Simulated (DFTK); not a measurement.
HfGe:

```
CELL_PARAMETERS angstrom
3.50084 0.00000 0.00000
0.00000 3.50084 0.00000
0.00000 0.00000 3.50084
ATOMIC_POSITIONS crystal
Hf 0.00000 0.00000 0.00000
Ge 0.50000 0.50000 0.50000
```

The cell was built by a generator and needn't be a form met in nature.

- Program: DFTK 0.8.2
- Task: single point
- Functional: PBE
- Potentials or basis: dojo.nc.sr.pbe.v0_4_1.standard.upf (PBE)
- Cutoff: 1061 eV
- k mesh: 8 × 8 × 8
- Occupations: fermi-dirac, width 0.05 eV
- Spin: no spin polarisation

On this cell: pressure -11.4 GPa; largest force zero by symmetry; band gap on the k mesh none (metal or under the smearing width).

The same run follows on a disturbed copy (atoms moved at random, drawn with an rms of 0.05 Å):

```
Hf Ge
1.0
     3.50084    0.00000    0.00000
     0.00000    3.50084    0.00000
     0.00000    0.00000    3.50084
Hf Ge
1 1
Cartesian
  -0.0352 -0.0441 -0.0025
  1.7904 1.7848 1.7361
```

Question: What does the disturbed cell give?

Answer: The energy (extrapolated to zero smearing) moves by +5.2 meV/atom; pressure -11.1 GPa; largest force 0.199 eV/Å; band gap on the k mesh none (metal or under the smearing width).

Forces on the atoms (eV/Å):
```
Hf   0.137  0.143 -0.023
Ge  -0.137 -0.143  0.023
```

Stress tensor (GPa, compression positive):
```
-11.23   0.06  -0.01
  0.06 -11.27  -0.01
 -0.01  -0.01 -10.79
```

Cost: of two timed runs behind this (PBE single point; inputs of 2 atoms), the shorter needed 74 s of wall time and the longer 15 min, on one thread of AMD EPYC 9R45 (Zen 5). Launch command: `julia --threads=1 run.jl`. The hosts were shared with other jobs, which can slow a run.
